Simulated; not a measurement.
Na$_{3}$IO at -1.6 GPa (stress–strain coefficients): relaxed-ion elastic tensor

The calculation used an electronic-structure code, DFT PBEsol, scalar-relativistic, plane waves, PAW. Cutoff 420 eV, 6×6×6 k-points (Γ-centred), fixed occupations. No spin polarisation.

The cell is fixed (symmetry leaves no force on the atoms) and stands under -1.6 GPa:
```xyz
5
Lattice="4.7525 0.0000 0.0000 0.0000 4.7525 0.0000 0.0000 0.0000 4.7525" Properties=species:S:1:pos:R:3 pbc="T T T"
I     0.0000    0.0000    0.0000
O     2.3763    2.3763    2.3763
Na    2.3763    2.3763    0.0000
Na    2.3763    0.0000    2.3763
Na    0.0000    2.3763    2.3763
```

The cell is the ideal cubic antiperovskite prototype; whether it is the stable structure of this composition wasn't checked.

(1) Give the relaxed-ion elastic constants (GPa, Voigt order xx yy zz yz xz xy, on the axes of the cell above).

(2) Is the crystal stable against homogeneous strain?

(3) And the moduli of a polycrystal (Hill averages)?

## Answers

(1)
```
46.1 14.0 14.0  0.0  0.0  0.0
14.0 46.1 14.0  0.0  0.0  0.0
14.0 14.0 46.1  0.0  0.0  0.0
 0.0  0.0  0.0 21.0  0.0  0.0
 0.0  0.0  0.0  0.0 21.0  0.0
 0.0  0.0  0.0  0.0  0.0 21.0
```

(2) Yes: the least eigenvalue of the tensor is 21.0 GPa.

(3) B = 25 GPa, G = 19 GPa, E = 45 GPa, ν = 0.20.

Cost: 1 run of about 0.61 core-minutes, on Intel Xeon Platinum 8259CL (Skylake/Cascade Lake) (shared hosts).